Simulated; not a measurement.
Input and output for CsH: DFT, PBE, all-electron LAPW, Dirac equation with spin-orbit coupling. This run: spin-orbit coupling on.

The cell comes from a relaxation on PAW files under the same functional, begun from a database entry that needn't be the ground state.

Command: `dft run input.yaml --threads 1 --pin off --max-ram 2048MiB --backend cpu --events-out ev --progress --plain --runs-dir out` It took 33 s on 1 thread of Arm Neoverse V2, on a shared host, peak memory 0.34 GiB.

```yaml
crystal:
  lattice:
    - [0.0, 3.2165047146, 3.2165047146]
    - [3.2165047146, 0.0, 3.2165047146]
    - [3.2165047146, 3.2165047146, 0.0]
  atoms:
    - { symbol: Cs, position: [0.0, 0.0, 0.0] }
    - { symbol: H, position: [0.5, 0.5, 0.5] }
kpoints:
  mp_grid: { grid: [8, 8, 8] }
  band_path:
    path:
      - [0.0, 0.0, 0.0]
      - [0.5, 0.0, 0.5]
      - [0.625, 0.25, 0.625]
      - [0.375, 0.375, 0.75]
      - [0.0, 0.0, 0.0]
      - [0.5, 0.5, 0.5]
      - [0.5, 0.25, 0.75]
      - [0.5, 0.0, 0.5]
    npoints: 8
scf:
  occupations: { method: fermi_dirac, width: 0.02 }
hamiltonian:
  xc: pbe
  pseudopotentials: { kind: all_electron, lapw: { basis_error: 0.0005 } }
output:
  forces: true
  stress: true
  eigenvalues: true
magnetization:
  noncollinear: true
  spin_orbit: true
```

Output:

```
LAPW: plane waves up to 5.313 Å⁻¹, error target 5.0e-4 eV per atom; Dirac's equation on spinors; H in spheres of 1.308 Å, 1 of its electrons in bands; Cs in spheres of 1.909 Å, 25 of its electrons in bands (how accurate: hamiltonian.pseudopotentials.lapw.basis_error, Limitations)
Engine: dft
Pseudopotentials: kind: all_electron
Pseudopotential: Cs, LAPW, valence charge 25, lapw/all_electron/dirac/gaussian/Cs, Dirac's equation, gaussian nucleus
Pseudopotential: H, LAPW, valence charge 1, lapw/all_electron/dirac/gaussian/H, Dirac's equation, gaussian nucleus
Functional definition: PBE
  parameter kappa = 0.804
  parameter beta = 0.06672455060314922
  exchange = pbe_x(kappa = kappa, mu = beta*pi^2/3)
  correlation = pbe_c(beta = beta)
non-collinear run that drives no moment, with spin-orbit: no starting moment large enough to seed its density (crystal.atoms[].spin), no starting occupations that ask for one, no magnetisation constraint and no magnetic field, so the semilocal B_xc is pinned to zero
Crystal: 2 atoms, lattice volume = 66.555 Å³
Basis set: ecut = 107.56642313166265 eV, 169 PW (Γ), exchange–correlation at level 2
Bands: 34, of which v1, the nominal top of the filled ones, is band 26 counted from 1 (25 counted from 0)
Symmetry: 48 space group operations + 48 with time reversal
Magnetic group: BNS 225.117 (UNI 1619), of the structure as read, at distance tolerance 4.1e-5 Å
k-points: 29 of 512
Non-local potential: Cs, projectors of the file, none
Non-local potential: H, projectors of the file, none
Initial density: superposition of atomic densities (chi_scale 0.1, normalization cell, long waves kept (reshape's long-wave potential 0.00 eV rms))
Initial wavefunctions: plane waves of lowest kinetic energy (no species holds an atomic orbital)
Functional: x = pbe(κ = 0.804, μ = 0.2195149727645171), c = pbe(β = 0.06672455060314922)
iter 1 solved again at ethr=4.06e-3 eV; its pass at ethr=1.00e-1 eV (dr2=1.05e0 eV) is discarded
SCF iter   1: F=—  HF=-211993.913581 eV  |F-HF|=—  |Δ(HF+E_count)|=         —  Δρ=2.54e-2  dr2=1.05e0  dr2_m=0.00e0 (ungated)  ethr=4.06e-3  |M|=0.00e0 ∫|m|=0.00e0 μB  β_m=0.30  ⟨swp⟩=2.1  Hψ=6152  notcnv=0
preconditioner: auto → none  [insulator: Δε(μ)=4.082 eV  Ē_g=11.321 eV  σ=0.020 eV  W_gap=1.00  n_scr=14 (ndim 8)  ℏωp=12.9 eV  f_vac=0.000  D(μ)=0.00/eV (n_scr^D=0)  ε∞_Penn≈2.3]
SCF iter   2: F=—  HF=-211993.233853 eV  |F-HF|=—  |Δ(HF+E_count)|=   6.80e-1  Δρ=1.37e-2  dr2=3.15e-1  dr2_m=0.00e0 (ungated)  ethr=4.05e-3  |M|=0.00e0 ∫|m|=0.00e0 μB  β_m=0.44  ⟨swp⟩=2.4  Hψ=2920  notcnv=0
iter 3 solved again at ethr=1.33e-5 eV; its pass at ethr=1.21e-3 eV (dr2=3.46e-3 eV) is discarded
SCF iter   3: F=—  HF=-211993.072690 eV  |F-HF|=—  |Δ(HF+E_count)|=   1.61e-1  Δρ=1.61e-3  dr2=3.45e-3  dr2_m=0.00e0 (ungated)  ethr=1.33e-5  |M|=0.00e0 ∫|m|=0.00e0 μB  β_m=0.61  ⟨swp⟩=2.2  Hψ=5597  notcnv=0
SCF iter   4: F=—  HF=-211993.079970 eV  |F-HF|=—  |Δ(HF+E_count)|=         —  Δρ=9.07e-4  dr2=1.40e-3  dr2_m=0.00e0 (ungated)  ethr=1.33e-5  |M|=0.00e0 ∫|m|=0.00e0 μB  β_m=0.64  ⟨swp⟩=3.0  Hψ=3676  notcnv=0
the basis was enlarged: its passes take 7.5 MiB over the memory plan, 1 of 1 planned eigensolver slots
SCF iter   5: F=—  HF=-211993.080682 eV  |F-HF|=—  |Δ(HF+E_count)|=   7.12e-4  Δρ=7.67e-5  dr2=8.64e-6  dr2_m=0.00e0 (ungated)  ethr=5.38e-6  |M|=0.00e0 ∫|m|=0.00e0 μB  β_m=0.68  ⟨swp⟩=3.0  Hψ=3469  notcnv=0
SCF iter   6: F=—  HF=-211993.080691 eV  |F-HF|=—  |Δ(HF+E_count)|=   9.46e-6  Δρ=9.84e-6  dr2=8.64e-8  dr2_m=0.00e0 (ungated)  ethr=3.32e-8  |M|=0.00e0 ∫|m|=0.00e0 μB  β_m=0.84  ⟨swp⟩=3.0  Hψ=3308  notcnv=0
SCF iter   7: F=-211993.080692 eV  HF=-211993.080692 eV  |F-HF|=1.09e-8  |Δ(HF+E_count)|=   5.65e-7  Δρ=1.91e-6  dr2=5.66e-9  dr2_m=0.00e0 (ungated)  ethr=3.32e-10  |M|=0.00e0 ∫|m|=0.00e0 μB  ⟨swp⟩=3.1  Hψ=3380  notcnv=0
SCF 1 converged in 7 iterations: F = -211993.080692 eV  dr2 = 5.66e-9
NSCF: frozen V_eff on 57 k-points
SCF converged after 7 iterations
Magnetization: |M| = 0.0000 μB,  M = (+0.0000, +0.0000, +0.0000) μB
Absolute magnetization: 0.0000 μB (∫|m|)
  site 0: m = (+0.0000, +0.0000, +0.0000) μB, |m| = 0.0000 μB  (R = 1.91 Å)
  site 1: m = (+0.0000, +0.0000, +0.0000) μB, |m| = 0.0000 μB  (R = 1.31 Å)
Free energy (F): -211993.080692 eV
Harris-Foulkes:  -211993.080692 eV  (|F-HF|=1.09e-8)
Internal energy: -211993.080692 eV  (E = F + TS)
E sigma→0 (E₀):  -211993.080692 eV
Fermi energy:    6.132734 eV
--- Per-component energies (eV) ---
  E_band       = -1585.462669
  E_kinetic    = 225735.793425
  E_xc         = -5254.719767
  E_electrostatic = -432474.154350  (all electrons and nuclei)
  E_smearing   = -0.000000  (= −TS)
  E_closure    = 0.000000  (closes the sum)
  E_atoms      = -211988.534181  (free atoms, spherical and without spin; not in F)
  Σ components = -211993.080692   (vs F -211993.080692, Δ=0.00e0)
  Basis errors (estimates in eV, not in F): energy 1.7e-4 per atom: plane waves 1.5e-4 (7.6e-5 summed), levels above the bands 2.3e-112, relativity 1.9e-8, radial functions 1.6e-5, core shells 5.3e-7; eigenvalues (radial functions only) 8.3e-5; not estimated: angular momenta, meshes, grids; target (lapw.basis_error) 5.0e-4; muffin-tin radii H 1.308 Å, Cs 1.909 Å
--- Forces (eV/Å), atoms counted from 1 ---
  atom   1  Cs    -0.00000000     0.00000000     0.00000000
  atom   2  H      0.00000000    -0.00000000     0.00000000
  max |Σ_I F_I| component: 1.34e-24 eV/Å
--- Stress (GPa, compression-positive) ---
        0.001252       0.000000       0.000000
        0.000000       0.001252      -0.000000
        0.000000      -0.000000       0.001252
  P = ⅓ Tr σ = 0.0013 GPa (0.013 kbar)
--- Band table (eV; the first three rows and the last of 29) ---
  k-point 0: bands = ["-159.8499", "-159.8499", "-146.0823", "-146.0823", "-146.0823", "-146.0823", "-65.1311", "-65.1311", "-65.1311", "-65.1311", "-62.8483", "-62.8483", "-62.8459", "-62.8459", "-62.8459", "-62.8459", "-16.4259", "-16.4259", "-4.1189", "-4.1189", "-2.4204", "-2.4204", "-2.4204", "-2.4204", "3.3182", "3.3182", "10.1724", "10.1724", "10.1724", "10.1724", "10.2336", "10.2336", "10.7485", "10.7485"]
  k-point 1: bands = ["-159.8499", "-159.8499", "-146.0823", "-146.0823", "-146.0823", "-146.0823", "-65.1311", "-65.1311", "-65.1311", "-65.1311", "-62.8483", "-62.8483", "-62.8459", "-62.8459", "-62.8459", "-62.8459", "-16.4158", "-16.4158", "-4.1594", "-4.1594", "-2.5204", "-2.5204", "-2.4345", "-2.4345", "3.5431", "3.5431", "9.6823", "9.6823", "10.2709", "10.2709", "10.3251", "10.3251", "10.5978", "10.5978"]
  k-point 2: bands = ["-159.8499", "-159.8499", "-146.0823", "-146.0823", "-146.0823", "-146.0823", "-65.1311", "-65.1311", "-65.1311", "-65.1311", "-62.8483", "-62.8483", "-62.8459", "-62.8459", "-62.8459", "-62.8459", "-16.3915", "-16.3915", "-4.2638", "-4.2638", "-2.7292", "-2.7292", "-2.4680", "-2.4680", "4.0856", "4.0856", "8.6116", "8.6116", "10.1857", "10.1857", "10.2545", "10.2545", "10.8016", "10.8016"]
  k-point 28: bands = ["-159.8499", "-159.8499", "-146.0823", "-146.0823", "-146.0823", "-146.0823", "-65.1311", "-65.1311", "-65.1311", "-65.1311", "-62.8483", "-62.8483", "-62.8459", "-62.8459", "-62.8459", "-62.8459", "-16.3341", "-16.3341", "-4.4417", "-4.4417", "-2.9280", "-2.9280", "-2.8009", "-2.8009", "4.2851", "4.2851", "9.1174", "9.1174", "9.2455", "9.2455", "10.1567", "10.1567", "13.1522", "13.1522"]
```

Next run (spin-orbit coupling on, cell and atoms relaxed), as changes to the input before:

```diff
   mp_grid: { grid: [8, 8, 8] }
-  band_path:
-    path:
-      - [0.0, 0.0, 0.0]
-      - [0.5, 0.0, 0.5]
-      - [0.625, 0.25, 0.625]
-      - [0.375, 0.375, 0.75]
-      - [0.0, 0.0, 0.0]
-      - [0.5, 0.5, 0.5]
-      - [0.5, 0.25, 0.75]
-      - [0.5, 0.0, 0.5]
-    npoints: 8
 scf:
   eigenvalues: true
+relax:
+  f_tol: 0.005
+  max_steps: 10
+  cell: {}
 magnetization:
```

Results part of the output:

```
basis re-selected at this cell: Δ(F+E_penalty+E_count) = -4.444e-8 eV, ΔP = -0.000 GPa vs the last step (what re-selecting the basis moved, after the strain that the cell walked since its last selection, with what the two solves' SCF thresholds leave and, on support functions, any second-order correction that the steps lacked; it is no measure of the basis error at this ecutwfc). This SCF's stress stands 1.55e-3 GPa from its target on what of the cell is left free (relax.cell.stress_tol is 5.00e-2 GPa) and its largest allowed force component is 2.28e-30 eV/Å (relax.f_tol is 5.00e-3 eV/Å): within both
SCF converged after 2 iterations
Magnetization: |M| = 0.0000 μB,  M = (+0.0000, +0.0000, +0.0000) μB
Absolute magnetization: 0.0000 μB (∫|m|)
  site 0: m = (+0.0000, +0.0000, +0.0000) μB, |m| = 0.0000 μB  (R = 1.87 Å)
  site 1: m = (+0.0000, +0.0000, +0.0000) μB, |m| = 0.0000 μB  (R = 1.25 Å)
Free energy (F): -211993.080663 eV
Harris-Foulkes:  -211993.080663 eV  (|F-HF|=2.74e-7)
Internal energy: -211993.080663 eV  (E = F + TS)
E sigma→0 (E₀):  -211993.080663 eV
Fermi energy:    6.132356 eV
--- Per-component energies (eV) ---
  E_band       = -2004.750472
  E_kinetic    = 225735.811967
  E_xc         = -5254.720386
  E_electrostatic = -432474.172244  (all electrons and nuclei)
  E_smearing   = -0.000000  (= −TS)
  E_closure    = 0.000000  (closes the sum)
  E_atoms      = -211988.534181  (free atoms, spherical and without spin; not in F)
  Σ components = -211993.080663   (vs F -211993.080663, Δ=0.00e0)
[... lines left out ...]
  max |Σ_I F_I| component: 3.47e-30 eV/Å
--- Stress (GPa, compression-positive) ---
        0.001547      -0.000000       0.000000
       -0.000000       0.001547      -0.000000
        0.000000      -0.000000       0.001547
  P = ⅓ Tr σ = 0.0015 GPa (0.015 kbar)
--- Band table (eV; the first three rows and the last of 29) ---
  k-point 0: bands = ["-209.6401", "-209.6401", "-159.8503", "-159.8503", "-146.0827", "-146.0827", "-146.0827", "-146.0827", "-65.1314", "-65.1314", "-65.1314", "-65.1314", "-62.8487", "-62.8487", "-62.8463", "-62.8463", "-62.8463", "-62.8463", "-16.4261", "-16.4261", "-4.1192", "-4.1192", "-2.4206", "-2.4206", "-2.4206", "-2.4206", "3.3180", "3.3180", "10.1722", "10.1722", "10.1722", "10.1722", "10.2333", "10.2333", "10.7477", "10.7477"]
  k-point 1: bands = ["-209.6401", "-209.6401", "-159.8503", "-159.8503", "-146.0827", "-146.0827", "-146.0827", "-146.0827", "-65.1314", "-65.1314", "-65.1314", "-65.1314", "-62.8487", "-62.8487", "-62.8463", "-62.8463", "-62.8463", "-62.8463", "-16.4161", "-16.4161", "-4.1596", "-4.1596", "-2.5207", "-2.5207", "-2.4347", "-2.4347", "3.5429", "3.5429", "9.6819", "9.6819", "10.2707", "10.2707", "10.3249", "10.3249", "10.5970", "10.5970"]
  k-point 2: bands = ["-209.6401", "-209.6401", "-159.8503", "-159.8503", "-146.0827", "-146.0827", "-146.0827", "-146.0827", "-65.1314", "-65.1314", "-65.1314", "-65.1314", "-62.8487", "-62.8487", "-62.8463", "-62.8463", "-62.8463", "-62.8463", "-16.3917", "-16.3917", "-4.2641", "-4.2641", "-2.7295", "-2.7295", "-2.4682", "-2.4682", "4.0854", "4.0854", "8.6110", "8.6110", "10.1855", "10.1855", "10.2543", "10.2543", "10.8008", "10.8008"]
  k-point 28: bands = ["-209.6401", "-209.6401", "-159.8503", "-159.8503", "-146.0827", "-146.0827", "-146.0827", "-146.0827", "-65.1314", "-65.1314", "-65.1314", "-65.1314", "-62.8487", "-62.8487", "-62.8463", "-62.8463", "-62.8463", "-62.8463", "-16.3344", "-16.3344", "-4.4419", "-4.4419", "-2.9283", "-2.9283", "-2.8011", "-2.8011", "4.2850", "4.2850", "9.1166", "9.1166", "9.2448", "9.2448", "10.1565", "10.1565", "13.1521", "13.1521"]
--- Relaxed structure (1 steps of the walk, 1 accepted, 1 SCFs on fresh bases) ---
  F+E_penalty+E_count = -211993.08066302 eV   max|allowed force component| = 2.276e-30 eV/Å   (the final SCF, on the basis selected at the relaxed cell)
  cell:  # Å, volume = 66.5553 Å³
    - [0.0, 3.2165047146, 3.2165047146]
    - [3.2165047146, 0.0, 3.2165047146]
    - [3.2165047146, 3.2165047146, 0.0]
  atoms:
    - { symbol: Cs, position: [0.0, 0.0, 0.0] }
    - { symbol: H, position: [0.5, 0.5, 0.5] }
```
